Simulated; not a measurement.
Structure: a MoSe2 bilayer, stacking AB', at its r2SCAN+rVV10 minimum. The sheet's in-plane cell has a = 3.303 Å, b = 3.303 Å (γ = 120.0°), and its outermost atoms lie 10.46 Å apart along the normal. Mo has 6 Se at 2.53 Å; Se has 3 Mo at 2.53 Å.

```
Mo Se
1.0
     3.30258    0.00000    0.00000
    -1.65129    2.86012    0.00000
     0.00000    0.00000   44.29545
Mo Se
2 4
Cartesian
  0.0000 1.9067 10.4256
  0.0000 0.0000 17.5744
  1.6513 0.9534 12.0841
  1.6513 0.9534 8.7681
  1.6513 0.9534 19.2319
  1.6513 0.9534 15.9159
```
Periodic in the plane only; c spans the vacuum.

3 runs of the program on this cell differ in the functional (and in the settings that go with it). Levels are in eV from each run's valence top; v1 is the last filled band, c1 the first empty one.

Run A, mean stress -2.9 N/m (compression positive):
```tsv
point	v2	v1	c1	c2
Γ	-0.47	-0.06	3.54	3.54
M	-0.83	-0.78	2.48	2.49
K	0.00	0.00	1.93	1.93
```

Run B, mean stress -3.0 N/m (compression positive):
```tsv
point	v2	v1	c1	c2
Γ	-0.50	-0.08	4.23	4.23
M	-0.84	-0.80	3.17	3.17
K	0.00	0.00	2.59	2.59
```

Run C, mean stress +1.6 N/m (compression positive):
```tsv
point	v2	v1	c1	c2
Γ	-0.38	0.00	3.01	3.01
M	-0.77	-0.65	2.02	2.03
K	-0.01	-0.01	1.57	1.57
```

Task: Match the runs to r2SCAN, HSE06, PBE0.

Result: A is HSE06, B is PBE0, C is r2SCAN. In order of the gap: r2SCAN 1.57, HSE06 1.93, PBE0 2.59 eV.

(Calculated; spin-unpolarised; the phase may be known or hypothetical.)

Spin-orbit coupling is left out.

The stress of a hybrid is loosely converged in these runs.

The meshes of the hybrids are coarse, so their gaps aren't converged to the digits shown.

Cost: 6 timed runs behind this (inputs of 6 atoms) took 8.6 s to 2.9 min of wall time each (median 97 s), on 4 threads of Intel Xeon 6975P-C (Granite Rapids). For example: PBE band structure, 8.6 s; r2SCAN single point, 14 s; r2SCAN+rVV10 relaxation, 2.3 min; PBE0 single point, 2.4 min; HSE06 single point, 2.9 min. Each time covers all that its run computed. The hosts were shared, so the times are rough. The program was a development build.
